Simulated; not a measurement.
**Cs₂Au: rattling a relaxed structure**

Method: DFT PBE, scalar-relativistic, plane waves, PAW. Settings: cutoff 420 eV, Γ-centred mesh 14×14×14 on the computed 3-atom cell, Gaussian smearing of 0.10 eV; no spin polarisation.

The cell below (3 atoms, I4/mmm (No. 139)) is relaxed within its symmetry. It is a trial structure, and others of Cs₂Au can lie lower.

```
Cs Au
1.0
    -2.26734    2.26734    8.94909
     2.26734   -2.26734    8.94909
     2.26734    2.26734   -8.94909
Cs Au
2 1
Direct
  0.61437 0.61437 0.00000
  0.38563 0.38563 0.00000
  0.00000 0.00000 0.00000
```

For the test a repeat of it with 6 atoms was strained at random by about 1.5 %, the atoms were moved at random (σ = 0.10 Å), and all was relaxed without symmetry on a coarse k mesh with 0.1 eV smearing.

The k mesh leaves about 4 meV/atom of noise in metals. Spin–orbit coupling is left out.

**Question.** What happens?

**Answer.** It returns to I4/mmm (No. 139), within 1 meV/atom of the start's energy. So it is a local minimum, stable against the distortions that fit this cell and this draw; softer or longer ones aren't excluded.

Cost: 3 runs of about 11 core-minutes in all, on Arm Neoverse V1 (shared hosts).